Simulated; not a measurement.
**Energy, volume and coordination in K2In2Ag3**

Level of theory: DFT PBE, scalar-relativistic, plane waves, PAW. All cells share a 420 eV cutoff and Γ-centred k meshes spaced about 0.3 Å⁻¹ or finer (0.25 for metals, 2π included). No spin polarisation.

All energies are static (0 K, no zero-point motion). Rows are sorted by volume; energies count from the lowest form computed. Coordination counts all near atoms (those within 1.25 times the shortest distance at each site; a plus sign parts nearer from farther groups; a slash parts the counts of unlike sites). The table shows 5 of 6 forms computed.

| row | form | source | atoms | coordination | V (Å³/atom) | gap on mesh (eV) | ΔE (meV/atom) |
| --- | --- | --- | --- | --- | --- | --- | --- |
| 1 | P6/mmm | invented | 7 | K 15, In 8, Ag 4+4 | 26.1 | 0 | 0 |
| 2 | P6/mmm | invented | 7 | K 12, In 2+6/8, Ag 6+4 | 27.5 | 0 | 113 |
| 3 | R-3m | invented | 7 | K 6+2/12, In 3, Ag 8+2 | 30.0 | 0 | ? |
| 4 | Cmmm | invented | 7 | K 11, In 4, Ag 2/5+2 | 33.5 | 0 | 118 |
| 5 | P-6m2 | invented | 7 | K 6+6, In 5, Ag 4+2 | 36.5 | 0 | 35 |

The cell of row 3:

Space group R-3m:H (No. 166). a = 6.367 Å, b = 6.367 Å, c = 17.942 Å, α = 90.00°, β = 90.00°, γ = 120.00°
```tsv
atom	site	symmetry	x	y	z
K	3b	-3m	0.6667	0.3333	0.8333
K	3a	-3m	0.0000	0.0000	0.0000
In	6c	3m	0.3333	0.6667	0.9591
Ag	9d	.2/m	0.1667	0.3333	0.8333
```

Task: Estimate the missing energy, and say where the row ranks.

Result: 108 meV/atom, which puts it above row 5 and below row 2. Counting all near atoms, row 3 has K 6+2/12, In 3, Ag 8+2 and the lowest form (row 1) has K 15, In 8, Ag 4+4.

An observed structure of this formula, if there is one, may be missing.

The k mesh leaves some 4 meV/atom of noise in the energy of each metallic cell. Cells relaxed within their symmetry can be saddle points. Some structure types and database cells were kept out of the candidates from the start, so a known form may be missing.

Wall-clock times, where recorded: PBE cell relaxation (12 runs, 7 atoms), 20 s to 12 min each on one thread; PBE phonon run, 10 min on 3 threads. They ran on Arm Neoverse V1. Launch command of the longest: `dft run input.yaml --threads 1 --pin off --max-ram 2560MiB --backend cpu --events-out ev --progress --plain --runs-dir out`. This isn't a like-for-like benchmark. The hosts were shared, and the program was a development build.
